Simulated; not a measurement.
# Se on Al(111): change of the work function

Aim: the work function of Al(111) at several coverages of Se (fcc site), and the dipole that each adsorbate carries.

Method: plane-wave DFT, RPBE, built-in PAW.

## 1. The structure

The cell holds 4 atoms: 4 Al. Its edges and angles: a = 2.864 Å, b = 2.864 Å, c = 25.015 Å, α = 90.0°, β = 90.0°, γ = 60.0°. Vacuum lies along c.

As a file:

```cif
data_structure
_symmetry_space_group_name_H-M 'P 1'
_symmetry_Int_Tables_number 1
_cell_length_a 2.8638
_cell_length_b 2.8638
_cell_length_c 25.0148
_cell_angle_alpha 90.000
_cell_angle_beta 90.000
_cell_angle_gamma 60.000
_cell_volume 177.67
loop_
_atom_site_label
_atom_site_type_symbol
_atom_site_fract_x
_atom_site_fract_y
_atom_site_fract_z
_atom_site_occupancy
Al1 Al 0.00000 0.00000 0.35979 1
Al2 Al 0.33333 0.33333 0.45326 1
Al3 Al 0.66667 0.66667 0.54674 1
Al4 Al 0.00000 0.00000 0.64021 1
```

## 2. The clean slab

The bare slab comes first, as the zero from which every change is counted. The two lowest layers are held at bulk places and the upper ones relax. The dipole correction removes the false field that a one-sided slab makes across the periodic vacuum, so each face gets a flat vacuum level of its own.

input.yaml reads:

```yaml
crystal:
  lattice:
    - [2.8637824638, 0.0, 0.0]
    - [1.4318912319, 2.4801083646, 0.0]
    - [0.0, 0.0, 25.0148057707]
  atoms:
    - { symbol: Al, position: [0.0, 0.0, 0.3597869231] }
    - { symbol: Al, position: [0.3333333333, 0.3333333333, 0.4532623077] }
    - { symbol: Al, position: [0.6666666667, 0.6666666667, 0.5467376923] }
    - { symbol: Al, position: [0.0, 0.0, 0.6402130769] }
kpoints:
  mp_grid: { grid: [12, 12, 1] }
hamiltonian:
  xc: rpbe
scf:
  occupations: { method: fermi_dirac, width: 0.1 }
  convergence: { dr2_threshold: 1.0e-08 }
efield:
  axis: 3
  dipole_correction: true
  ramp_position: 0.97
  ramp_width: 0.06
relax:
  f_tol: 0.02
  max_steps: 60
  constraints: [{ sites: [0, 1] }]
output:
  write_potential: true
  write_density: true
  volumetric_format: npy
```

The run is started by

```bash
$ dft run input.yaml --threads 4 --pin off --max-ram 6144MiB --backend cpu --events-out ev --progress --plain --runs-dir out
```

Numbers of over 12 decimals in the logs are rounded to 6 here.

Log:

```text
Engine: dft, aarch64-unknown-linux-gnu
Pseudopotentials: kind: paw
Pseudopotential: Al, paw, valence charge 3, recommended cutoff 420 eV (normal), Al.paw
Functional definition: RPBE
  parameter kappa = 0.804
  parameter beta = 0.066725
  exchange = rpbe_x(kappa = kappa, mu = beta*pi^2/3)
  correlation = pbe_c(beta = beta)
Crystal: 4 atoms, lattice volume = 177.667 Å³
Basis set: ecut = 420 eV, 3467 PW (Γ), exchange–correlation on 40×40×360 points (8 copies of the dense FFT grid, shifted against one another)
Bands: 10, of which v1, the nominal top of the filled ones, is band 6 counted from 1 (5 counted from 0)
Symmetry: 6 space group operations
k-points: 19 of 144 (time reversal used)
Non-local potential: Al, projectors of the file, l = 0: 2, l = 1: 2, l = 2: 1
PAW form: soft (Blöchl's): semilocal exchange-correlation on the pseudo side does not see the compensation charge
PAW frozen core: Al, regenerated for the run's functional, and the local potential with it (the file was generated under x = pbe(κ = 0.804, μ = 0.219515), c = pbe(β = 0.066725))
PAW one-centre angular grid: Al, 110 points (default); XC on 64 Gauss nodes
Initial density: superposition of atomic densities (neutral atoms: chi_scale 0, normalization atom), corrected by the library's trained network
Initial wavefunctions: pseudopotential atomic-orbital guess
Functional: x = rpbe, c = pbe(β = 0.066725)
SCF iter   1: F=—  HF=-2161.117334 eV  |F-HF|=—  |Δ(HF+E_count)|=         —  Δρ=1.72e-3  dr2=3.61e-2  ethr=1.77e-3  p=-0.000 e·Å  D=-1.79e-14 V/Å  ΔV_dip=0.00 eV  dr2_dipole=1.07e-6  V_vac-E_F(+/−)=3.86/3.86 eV  ⟨swp⟩=8.3  Hψ=1728  notcnv=0
efield: sawtooth ramp at fractional position 0.9700 (set: `efield.ramp_position`, or a place that a band, a saddle search or an elastic batch's reference lends), width 0.0600; the density the first Hamiltonian is built on has a dipole p = -0.000 e·Å; the dipole correction subtracts the counter field D = -1.79e-14 V/Å, which shifts the + side's vacuum level by +0.00 eV against the − side's; the planar-averaged density in the ramp window peaks in size at 6.8e-6 e/Å³
preconditioner: auto → LDOS  [metal: Δε(μ)=0.106 eV  Ē_g=6.474 eV  σ=0.100 eV  W_gap=0.25  n_scr=12 (ndim 8)  ℏωp=9.7 eV  f_vac=0.517  D(μ)=1.92/eV (n_scr^D=10)  β→1.0]
SCF iter   2: F=—  HF=-2161.113509 eV  |F-HF|=—  |Δ(HF+E_count)|=   3.82e-3  Δρ=4.40e-4  dr2=4.88e-4  ethr=3.01e-4  p=-0.000 e·Å  D=-2.33e-5 V/Å  ΔV_dip=0.00 eV  dr2_dipole=8.63e-7  V_vac-E_F(+/−)=3.96/3.96 eV  ⟨swp⟩=1.6  Hψ=378  notcnv=0
SCF iter   3: F=—  HF=-2161.113646 eV  |F-HF|=—  |Δ(HF+E_count)|=   1.37e-4  Δρ=1.47e-4  dr2=1.71e-4  ethr=4.07e-6  p=-0.000 e·Å  D=-9.78e-6 V/Å  ΔV_dip=0.00 eV  dr2_dipole=9.59e-10  V_vac-E_F(+/−)=3.97/3.97 eV  ⟨swp⟩=2.6  Hψ=387  notcnv=0
SCF iter   4: F=—  HF=-2161.113641 eV  |F-HF|=—  |Δ(HF+E_count)|=   5.49e-6  Δρ=3.03e-5  dr2=5.44e-6  ethr=1.42e-6  p=-0.000 e·Å  D=-4.61e-6 V/Å  ΔV_dip=0.00 eV  dr2_dipole=1.63e-9  V_vac-E_F(+/−)=3.97/3.97 eV  ⟨swp⟩=2.6  Hψ=308  notcnv=0
SCF iter   5: F=—  HF=-2161.113566 eV  |F-HF|=—  |Δ(HF+E_count)|=   7.49e-5  Δρ=6.95e-6  dr2=1.80e-7  ethr=4.53e-8  p=-0.000 e·Å  D=-1.92e-6 V/Å  ΔV_dip=0.00 eV  dr2_dipole=3.82e-11  V_vac-E_F(+/−)=3.97/3.97 eV  ⟨swp⟩=2.3  Hψ=319  notcnv=0
SCF iter   6: F=—  HF=-2161.113566 eV  |F-HF|=—  |Δ(HF+E_count)|=   2.90e-7  Δρ=1.71e-6  dr2=2.04e-8  ethr=8.33e-11  p=-0.000 e·Å  D=-8.27e-7 V/Å  ΔV_dip=0.00 eV  dr2_dipole=5.05e-13  V_vac-E_F(+/−)=3.97/3.97 eV  ⟨swp⟩=10.1  Hψ=1371  notcnv=0
SCF iter   7: F=-2161.113566 eV  HF=-2161.113566 eV  |F-HF|=1.51e-9  |Δ(HF+E_count)|=   3.52e-8  Δρ=3.71e-7  dr2=1.07e-9  ethr=8.33e-11  p=-0.000 e·Å  D=-1.42e-7 V/Å  ΔV_dip=0.00 eV  dr2_dipole=1.81e-13  V_vac-E_F(+/−)=3.97/3.97 eV  ⟨swp⟩=8.9  Hψ=1195  notcnv=0
SCF 1 converged in 7 iterations: F = -2161.113566 eV  dr2 = 1.07e-9
  greatest PAW one-centre occupation: 0.456 electrons in one spin orbital (limit 2), on the Al atom at site 0 (counted from 0), in its partial waves of l = 0
relax step   1: F+E_penalty+E_count = -2161.11356617 eV  Δ(F+E_penalty+E_count) = +0.000e0 eV  max|allowed force component| = 1.288e-1 eV/Å  Δτ_max = 0.0000 Å  (7 SCF iters, accepted)
Initial density: handed on by an earlier stage of this run
Initial wavefunctions: those handed on with the density
iter 1 solved again at ethr=9.11e-5 eV; its pass at ethr=3.10e-3 eV (dr2=1.09e-2 eV) is discarded
SCF iter   1: F=—  HF=-2161.115882 eV  |F-HF|=—  |Δ(HF+E_count)|=         —  Δρ=6.89e-4  dr2=1.08e-2  ethr=9.11e-5  p=-0.000 e·Å  D=-1.42e-7 V/Å  ΔV_dip=0.00 eV  dr2_dipole=1.94e-3  V_vac-E_F(+/−)=3.97/3.97 eV  ⟨swp⟩=1.2  Hψ=903  notcnv=0
efield: sawtooth ramp at fractional position 0.9700 (set: `efield.ramp_position`, or a place that a band, a saddle search or an elastic batch's reference lends), width 0.0600; the density the first Hamiltonian is built on has a dipole p = -0.000 e·Å; the dipole correction subtracts the counter field D = -1.42e-7 V/Å, which shifts the + side's vacuum level by +0.00 eV against the − side's; the planar-averaged density in the ramp window peaks in size at 1.5e-7 e/Å³
preconditioner: auto → LDOS  [metal: Δε(μ)=0.107 eV  Ē_g=6.449 eV  σ=0.100 eV  W_gap=0.25  n_scr=12 (ndim 8)  ℏωp=9.7 eV  f_vac=0.517  D(μ)=1.94/eV (n_scr^D=10)  β→1.0]
SCF iter   2: F=—  HF=-2161.114862 eV  |F-HF|=—  |Δ(HF+E_count)|=   1.02e-3  Δρ=4.01e-4  dr2=8.16e-4  ethr=9.01e-5  p=-0.000 e·Å  D=-5.36e-5 V/Å  ΔV_dip=0.00 eV  dr2_dipole=1.86e-5  V_vac-E_F(+/−)=3.97/3.97 eV  ⟨swp⟩=2.6  Hψ=288  notcnv=0
SCF iter   3: F=—  HF=-2161.114797 eV  |F-HF|=—  |Δ(HF+E_count)|=   6.48e-5  Δρ=8.36e-5  dr2=1.22e-4  ethr=6.80e-6  p=0.000 e·Å  D=2.93e-4 V/Å  ΔV_dip=-0.01 eV  dr2_dipole=1.75e-5  V_vac-E_F(+/−)=3.96/3.97 eV  ⟨swp⟩=2.3  Hψ=341  notcnv=0
SCF iter   4: F=—  HF=-2161.114783 eV  |F-HF|=—  |Δ(HF+E_count)|=   1.45e-5  Δρ=1.96e-5  dr2=8.51e-6  ethr=1.02e-6  p=0.000 e·Å  D=3.31e-4 V/Å  ΔV_dip=-0.01 eV  dr2_dipole=1.26e-6  V_vac-E_F(+/−)=3.96/3.97 eV  ⟨swp⟩=1.8  Hψ=278  notcnv=0
SCF iter   5: F=—  HF=-2161.114738 eV  |F-HF|=—  |Δ(HF+E_count)|=   4.47e-5  Δρ=3.83e-6  dr2=7.27e-8  ethr=7.09e-8  p=0.000 e·Å  D=3.36e-4 V/Å  ΔV_dip=-0.01 eV  dr2_dipole=3.95e-9  V_vac-E_F(+/−)=3.96/3.97 eV  ⟨swp⟩=2.0  Hψ=269  notcnv=0
SCF iter   6: F=-2161.114738 eV  HF=-2161.114738 eV  |F-HF|=8.73e-9  |Δ(HF+E_count)|=   8.79e-8  Δρ=7.67e-7  dr2=2.32e-9  ethr=8.33e-11  p=0.000 e·Å  D=3.41e-4 V/Å  ΔV_dip=-0.01 eV  dr2_dipole=1.14e-10  V_vac-E_F(+/−)=3.96/3.97 eV  ⟨swp⟩=10.2  Hψ=1378  notcnv=0
SCF 2 converged in 6 iterations: F = -2161.114738 eV  dr2 = 2.32e-9
  greatest PAW one-centre occupation: 0.456 electrons in one spin orbital (limit 2), on the Al atom at site 3 (counted from 0), in its partial waves of l = 0
relax step   2: F+E_penalty+E_count = -2161.11473810 eV  Δ(F+E_penalty+E_count) = -1.172e-3 eV  max|allowed force component| = 5.958e-2 eV/Å  Δτ_max = 0.0311 Å  (6 SCF iters, accepted)
SCF iter   1: F=—  HF=-2161.115232 eV  |F-HF|=—  |Δ(HF+E_count)|=         —  Δρ=2.18e-4  dr2=1.05e-3  ethr=8.73e-5  p=0.000 e·Å  D=3.41e-4 V/Å  ΔV_dip=-0.01 eV  dr2_dipole=1.79e-4  V_vac-E_F(+/−)=3.96/3.97 eV  ⟨swp⟩=3.0  Hψ=664  notcnv=0
efield: sawtooth ramp at fractional position 0.9700 (set: `efield.ramp_position`, or a place that a band, a saddle search or an elastic batch's reference lends), width 0.0600; the density the first Hamiltonian is built on has a dipole p = 0.000 e·Å; the dipole correction subtracts the counter field D = 3.41e-4 V/Å, which shifts the + side's vacuum level by -0.01 eV against the − side's; the planar-averaged density in the ramp window peaks in size at 1.4e-7 e/Å³
preconditioner: auto → LDOS  [metal: Δε(μ)=0.112 eV  Ē_g=6.450 eV  σ=0.100 eV  W_gap=0.26  n_scr=12 (ndim 8)  ℏωp=9.7 eV  f_vac=0.517  D(μ)=1.89/eV (n_scr^D=10)  β→1.0]
SCF iter   2: F=—  HF=-2161.115124 eV  |F-HF|=—  |Δ(HF+E_count)|=   1.08e-4  Δρ=1.31e-4  dr2=8.71e-5  ethr=8.73e-6  p=0.000 e·Å  D=3.59e-4 V/Å  ΔV_dip=-0.01 eV  dr2_dipole=4.89e-7  V_vac-E_F(+/−)=3.96/3.97 eV  ⟨swp⟩=1.8  Hψ=377  notcnv=0
SCF iter   3: F=—  HF=-2161.115065 eV  |F-HF|=—  |Δ(HF+E_count)|=   5.85e-5  Δρ=2.13e-5  dr2=8.88e-6  ethr=7.26e-7  p=0.000 e·Å  D=2.60e-4 V/Å  ΔV_dip=-0.01 eV  dr2_dipole=1.84e-6  V_vac-E_F(+/−)=3.97/3.97 eV  ⟨swp⟩=2.5  Hψ=342  notcnv=0
SCF iter   4: F=—  HF=-2161.115063 eV  |F-HF|=—  |Δ(HF+E_count)|=   1.64e-6  Δρ=4.67e-6  dr2=4.62e-7  ethr=7.40e-8  p=0.000 e·Å  D=2.36e-4 V/Å  ΔV_dip=-0.01 eV  dr2_dipole=8.96e-8  V_vac-E_F(+/−)=3.97/3.97 eV  ⟨swp⟩=1.7  Hψ=261  notcnv=0
SCF iter   5: F=-2161.115064 eV  HF=-2161.115064 eV  |F-HF|=1.27e-8  |Δ(HF+E_count)|=   3.74e-8  Δρ=1.01e-6  dr2=2.08e-9  ethr=8.33e-11  p=0.000 e·Å  D=2.31e-4 V/Å  ΔV_dip=-0.01 eV  dr2_dipole=9.78e-11  V_vac-E_F(+/−)=3.97/3.97 eV  ⟨swp⟩=8.4  Hψ=1423  notcnv=0
SCF 3 converged in 5 iterations: F = -2161.115064 eV  dr2 = 2.08e-9
relax step   3: F+E_penalty+E_count = -2161.11506352 eV  Δ(F+E_penalty+E_count) = -3.254e-4 eV  max|allowed force component| = 8.344e-4 eV/Å  Δτ_max = 0.0093 Å  (5 SCF iters, accepted)
NSCF: frozen V_eff on 19 k-points
the band table was solved once a step of the walk had ended and its energy, with any forces and stress, was formed, with the checks that follow a solve (2053 applications of the Hamiltonian). They found nothing against the state; the energy, forces and stress were not computed again (output.eigenvalues in the input reference)
WARN: The input density's exchange-correlation potential varies sharply where the density is thin. Do not read a vacuum level from v_tot or v_xc, or from such a field of the output density. On a cell that repeats whose density bears no net charge and no dipole along the vacuum's axis use v_es (v_loc + v_h of the components); under efield.dipole_correction with no amplitude use v_es + v_field, which holds any external [...]
SCF converged after 5 iterations
Free energy (F): -2161.115064 eV
Harris-Foulkes:  -2161.115064 eV  (|F-HF|=1.27e-8)
Internal energy: -2161.052705 eV  (E = F + TS)
E sigma→0 (E₀):  -2161.083884 eV
Entropy (-TS):   -0.062358 eV (-15.590 meV/atom)
Fermi energy:    0.550018 eV
Dipole field:    D = 0.000217 V/Å  (p = 0.000213 e·Å, saw-weighted, corrected)
Work function:   Φ+ = 3.9658 eV   Φ− = 3.9713 eV
Levels:          The Fermi level and band energies are counted from a zero that moves with the ramp; work functions are not
--- Per-component energies (eV) ---
  E_band       = -43.297805
  E_kinetic    = 87.157839
  E_local      = -2982.874268  (includes V_loc(G=0)·N_el)
  E_nonlocal   = 40.169008
  E_hartree    = 1469.040811
  E_xc         = -157.134852
  E_vxc        = -112.293217  (∫ρ·V_xc dr)
  E_paw        = -1880.162865  (= ΣΔE_a)
  E_vpaw       = -13.539286  (= ΣTr[D̂ρ^β])
  E_aug_tail   = -0.000006  (compensation charges beyond the density's cutoff)
  E_efield     = 0.000000  (sawtooth field / dipole correction)
  E_vefield    = 0.000012  (∫n·V_field dr)
  E_ewald      = 1262.820673
  E_core_change = -0.069045  (= ΣΔE_core)
  E_smearing   = -0.062358  (= −TS)
  E_closure    = -0.000000  (closes the sum)
  Σ components = -2161.115064   (vs F -2161.115064, Δ=0.00e0)
--- Forces (eV/Å), atoms counted from 1 ---
  atom   1  Al     0.00000000     0.00000000    -0.06534921
  atom   2  Al     0.00000000     0.00000000     0.06493933
  atom   3  Al    -0.00000000    -0.00000000    -0.00041313
  atom   4  Al    -0.00000000    -0.00000000     0.00083440
  max |Σ_I F_I| component: 1.14e-5 eV/Å
--- Band table (eV; the first three rows and the last of 19) ---
  k-point 0: bands = ["-10.1920", "-9.1335", "-7.5318", "-5.3025", "-2.8505", "0.0533", "2.6128", "3.9582", "4.4131", "5.4041"]
  k-point 1: bands = ["-10.0253", "-8.9677", "-7.3672", "-5.1382", "-2.6937", "0.2091", "2.7683", "4.1222", "4.5786", "5.5663"]
  k-point 2: bands = ["-9.5264", "-8.4714", "-6.8746", "-4.6474", "-2.2241", "0.6703", "3.2148", "4.5963", "5.0570", "5.7627"]
  k-point 18: bands = ["-2.4813", "-2.3917", "-2.3883", "-1.5176", "-1.4970", "-1.3615", "-0.0801", "-0.0779", "0.9655", "2.4590"]
--- Relaxed structure (3 steps of the walk, 3 accepted, 0 SCFs on fresh bases) ---
  F+E_penalty+E_count = -2161.11506352 eV   max|allowed force component| = 8.344e-4 eV/Å
  atoms:
    - { symbol: Al, position: [0.0, 0.0, 0.3597869231] }
    - { symbol: Al, position: [0.333333, 0.333333, 0.453262] }
    - { symbol: Al, position: [0.666667, 0.666667, 0.545867] }
    - { symbol: Al, position: [0, 0, 0.640320] }
```

Wall time 2.9 s (4 threads of Arm Neoverse V2, shared host); peak memory 0.45 GiB.

Step by step:

```tsv
step	energy less that of the first step (eV)	largest force component (eV/Å)
1	0.0000	0.1288
2	-0.0012	0.0596
3	-0.0015	0.0008
```

Forces are held to the 6 operations that the run works with; a distortion that breaks them can't arise in this run.

The atoms that moved most (Å):

```tsv
atom	dx	dy	dz	length
Al3	0.000	0.000	-0.022	0.022
```

The relaxed structure:

```xyz
4
Lattice="2.8638 0.0000 0.0000 1.4319 2.4801 0.0000 0.0000 0.0000 25.0148" Properties=species:S:1:pos:R:3
Al    0.0000    0.0000    9.0000
Al    1.4319    0.8267   11.3383
Al    2.8638    1.6534   13.6548
Al    0.0000    0.0000   16.0175
```

Numbers from this step:

```
energy at zero smearing   : -2161.0839 eV
work function, upper face : 3.966 eV
dipole along the normal   : 2.13e-4 e·Å
```

Running mean over 2.338 Å of the planar mean; the ramp of the sawtooth is left out. The electron's electrostatic potential energy less the Fermi level by z:

```tsv
z (Å)	electron's electrostatic potential energy less the Fermi level (eV)
3.5	3.97
4.0	3.97
4.5	3.97
5.0	3.96
5.5	3.94
6.0	3.87
6.5	3.64
7.0	2.86
7.5	0.947
8.0	-1.41
8.5	-3.51
9.0	-4.44
9.5	-4.59
10.0	-4.62
10.5	-4.64
11.0	-4.65
11.5	-4.66
12.0	-4.71
12.5	-4.73
13.0	-4.71
13.5	-4.65
14.0	-4.60
14.5	-4.54
15.0	-4.52
15.5	-4.52
16.0	-4.44
16.5	-3.56
17.0	-1.49
17.5	0.862
18.0	2.80
18.5	3.62
19.0	3.86
19.5	3.93
20.0	3.96
20.5	3.96
21.0	3.96
21.5	3.97
```

The relaxation took 3 steps and lowered the energy by 0.0015 eV; the largest force on the free atoms ends at 8.3e-4 eV/Å.

The work function of the upper face is 3.97 eV.

(Continued in part 2 of 5.)

[Logs are printed without paths, hosts, clocks, repeated set-up lines and the standing remarks that a program may print on its own settings, such as how far it seeks lower states.]

[Hosts, paths, dates, database ids (printed as entryN), source tags and the programs' standing remarks are cut or masked in the printed files.]

[Maps of the electrostatic potential energy from the program leave out the sawtooth potential of an applied field or a dipole correction, so their vacuum need not be flat; planar profiles and work functions include it.]
